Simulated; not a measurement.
# Pressure against volume: MgSe

```cif
data_structure
_symmetry_space_group_name_H-M 'P 1'
_symmetry_Int_Tables_number 1
_cell_length_a 4.2397
_cell_length_b 4.2397
_cell_length_c 4.2397
_cell_angle_alpha 60.000
_cell_angle_beta 60.000
_cell_angle_gamma 60.000
_cell_volume 53.89
loop_
_atom_site_label
_atom_site_type_symbol
_atom_site_fract_x
_atom_site_fract_y
_atom_site_fract_z
_atom_site_occupancy
Mg1 Mg 0.00000 0.00000 0.00000 1
Se1 Se 0.25000 0.25000 0.25000 1
```

The runs use the primitive cell with vectors (0.000, 2.998, 2.998), (2.998, 0.000, 2.998), (2.998, 2.998, 0.000) Å, to which the k mesh refers.

The cell was built from the zincblende type and relaxed in the same program, and has space group F-43m; it needn't be a known or the stable phase.

Methods: DFT, PBE, all-electron LAPW, scalar-relativistic; DFT, PBE, PAW with the program's default frozen-core files, scalar-relativistic.

For LAPW: a Γ-centred 10×10×10 k mesh, Fermi–Dirac smearing of 0.03 eV, basis error target 1 meV/atom, no spin polarisation. PAW takes a cutoff of 420 eV at this cell. The runs share mesh, smearing and spin set-up. Plane-wave (PAW) pressures include the program's estimate of the Pulay term.

The cell above is scaled evenly, with fractional coordinates and shape held.

```tsv
V/V(cell)	V (Å³/atom)	P, LAPW (GPa)	P, PAW (GPa)	gap on the k mesh, LAPW (eV)	free energy over the lowest listed, PAW (meV/atom)
0.9500	25.597	2.55	2.54	2.76	10.2
0.9750	26.271	1.19	1.18	2.65	2.4
1.0000	26.945	-0.01	-0.02	2.54	0.0
1.0250	27.618	?	?	?	?
1.0500	28.292	-1.99	-2.00	2.34	8.8
```

**Question.** Fill in the row V/V(cell) = 1.0250.

**Answer.** P, LAPW (GPa) = -1.06, P, PAW (GPa) = -1.07, gap on the k mesh, LAPW (eV) = 2.43, free energy over the lowest listed, PAW (meV/atom) = 2.3.

**Question.** What do Birch–Murnaghan fits to the pressures give?

**Answer.** LAPW: V0 = 26.94 Å³/atom, B0 = 45 GPa, B0′ = 4.1; PAW: V0 = 26.94 Å³/atom, B0 = 45 GPa, B0′ = 4.1.

PAW's V0 lies -0.01 % from the all-electron value and its B0 0.1 %. Symmetry fixes shape and coordinates here, so this is the relaxed modulus.

Timing: 10 timed runs behind this (inputs of 2 atoms) took 4.1 to 19 s of wall time each (median 13 s), on one thread of Arm Neoverse V2. Launch command: `dft run input.yaml --threads 1 --pin off --max-ram 2048MiB --backend cpu --events-out ev --progress --plain --runs-dir out`. The hosts were shared, so the times are rough. The program was a development build.
